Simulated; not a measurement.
Structure: YGa3N4, ordered on the wurtzite lattice (Pm) with 8 atoms a cell, at its r2SCAN minimum. The symmetry is Pm (No. 6, monoclinic); conventional cell a = 5.304 Å, b = 3.332 Å, c = 5.851 Å, β = 90.7°, 12.92 Å³ an atom. Ga has 4 N at 1.94–2.04 Å; Ga has 4 N at 1.91–2.03 Å; Ga has 4 N at 1.89–1.99 Å; Y has 4 N at 2.15–2.30 Å; N has 3 Ga at 1.94–1.96 Å and 1 Y at 2.23 Å; N has 2 Ga at 1.89–1.91 Å and 2 Y at 2.15 Å; N has 4 Ga at 1.99–2.03 Å; N has 3 Ga at 2.02–2.04 Å and 1 Y at 2.30 Å.

```
Ga Y N
1.0
     5.30398    0.00000    0.03291
     0.00000    3.33177    0.00000
     0.03499    0.00000    5.85139
Ga Y N
3 1 4
Direct
  0.00102 0.00000 0.67730
  0.99706 0.50000 0.15593
  0.50897 0.50000 0.83432
  0.50956 0.00000 0.33566
  0.63563 0.00000 0.69704
  0.63747 0.50000 0.13388
  0.13347 0.50000 0.83069
  0.07682 0.00000 0.33518
```

The questions ask for values computed with an electronic-structure code on this geometry. Note: simulated data, non-magnetic, for a generated structure that need not be the stable one.

Question: Is there a gap with PBE, and of what kind?

Answer: With PBE the valence top lies at E and the conduction bottom at Γ, 1.30 eV higher; the smallest vertical gap, at Γ, is 1.58 eV.

Question: What does PBE+SOC give for the gap (6×8×4 mesh)?

Answer: With PBE+SOC the valence top lies at E and the conduction bottom at Γ, 1.30 eV higher; the smallest vertical gap, at Γ, is 1.58 eV. The gap differs by 0.00 eV from PBE's.

Question: What does r2SCAN give for the gap (6×8×4 mesh)?

Answer: With r2SCAN the valence top lies at E and the conduction bottom at Γ, 1.67 eV higher; the smallest vertical gap, at Γ, is 1.96 eV. The gap differs by +0.37 eV from PBE's.

Question: What does HSE06 give for the gap (4×4×4 mesh)?

Answer: With HSE06 the valence top lies at E and the conduction bottom at Γ, 2.52 eV higher; the smallest vertical gap, at Γ, is 2.74 eV. The gap differs by +1.22 eV from PBE's.

Question: What does PBE0 give for the gap (4×4×4 mesh)?

Answer: The PBE0 gap is indirect, 3.22 eV (E to Γ), below the direct gap of 3.41 eV at Γ. The gap differs by +1.92 eV from PBE's.

Question: Roughly how does the cost of the PBE0 run (4×4×4) compare with r2SCAN's (6×8×4)?

Answer: About 6 times as much (8 core-minutes against 80 core-seconds, on 4 threads of Arm Neoverse V2, with other jobs on the host).

Question: What are ε∞ and the Born charges with r2SCAN?

Answer: The electronic dielectric tensor ε∞ is a tensor with principal values 5.76, 6.15, 6.26. Born charges, averaged over directions: Ga +2.72 to +2.74, Y +3.24, N -2.92 to -2.79 e.

Question: Going by these computed values, what does each step up buy?

Answer: r2SCAN covers 30 % of the step from PBE to HSE06, while HSE06 needs about 6 times r2SCAN's cost (on a coarser mesh). Spin-orbit coupling moves the least or the direct gap by up to 0.01 eV, so it can be left out where a tenth of an eV counts. Among these functionals the gap stays indirect.

Only the levels marked +SOC include spin-orbit coupling.

The meshes of the hybrids are coarse, so their gaps aren't converged to the digits shown.
